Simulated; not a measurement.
This input for ScS in the rocksalt structure was spoiled on purpose:

```yaml
crystal:
  lattice:
    - [0.0, 2.6083374492, 2.6083374492]
    - [2.6083374492, 0.0, 2.6083374492]
    - [2.6083374492, 2.6083374492, 0.0]
  atoms:
    - { symbol: Sc, position: [0.5, 0.5, 0.5] }
    - { symbol: S, position: [0.0, 0.0, 0.0] }
basis:
  ecutwfc: "80 eV"
  ecutrho_ratio: 4
kpoints:
  mp_grid: { grid: [12, 12, 12] }
hamiltonian:
  xc: pbe
scf:
  occupations: { method: gaussian, width: 0.05 }
  max_iter: 100
output:
  forces: true
  stress: true
```

Launched as:
```sh
dft run input.yaml --threads 4 --pin off --max-ram 7168MiB --backend cpu --events-out ev --progress --plain --runs-dir out
```

Task: What is wrong with it?

Result: A cutoff far too low. Against the sound input: basis.ecutwfc: 420 → "80 eV" (the cap on iterations is only a precaution).

What the program printed:

```
Warning: basis.ecutwfc = 80 eV is below the records' recommended 420 eV, and the density's cutoff is lower with it unless basis.ecutrho_ratio is high enough to keep the records' density cutoff: compare with a run at a higher cutoff
Warning: basis.ecutrho_ratio = 4 (ecutrho = 320 eV) is below the records' recommended 1680 eV
```

SCF trace (energy estimate counted from the last row):
```tsv
iteration	ΔE (eV)	density residual (eV)
1	-33.459	4.46e1
2	-13.097	1.78e1
3	0.043	1.11e-1
4	2.1e-03	3.11e-2
5	0.013	8.71e-4
6	0.013	9.51e-6
7	0.000	2.11e-6
8	0.000	2.29e-8
```

```
SCF 1 converged in 8 iterations: F = -2923.821275 eV  dr2 = 2.29e-8
SCF converged after 8 iterations
Free energy (F): -2923.821275 eV
E sigma→0 (E₀):  -2923.820685 eV
Entropy (-TS):   -0.001180 eV (-0.590 meV/atom)
Fermi energy:    14.788442 eV
--- Forces (eV/Å), atoms counted from 1 ---
  atom   1  Sc     0.00000000     0.00000000     0.00000000
  atom   2  S      0.00000000     0.00000000     0.00000000
--- Stress (GPa, compression-positive) ---
       -2.375806       0.000000       0.000000
        0.000000      -2.375806       0.000000
        0.000000       0.000000      -2.375806
  P = ⅓ Tr σ = -2.3758 GPa (-23.758 kbar)
```

The run converged all the same; its warnings (cutoff below recommended) point to the fault. Its energy lies 58915 meV/atom from the sound one. Run time: 0.28 s on 4 threads of Arm Neoverse V2 (shared host), peak memory 0.25 GiB. The run before the change (PBE, 420 eV, 12×12×12 mesh) gave:

| run | P (GPa) | gap on the mesh (eV) | cell moment (μB) | largest force component (eV/Å) |
| --- | --- | --- | --- | --- |
| sound | 0.0 | metal | – | 0.000 |
| spoiled | -2.4 | metal | – | 0.000 |

The start was a prototype's sites filled with these elements; the Crystallography Open Database holds the compound in this structure.

Of that run: The cell is a metal with an odd number of electrons, and spin polarisation wasn't tried.
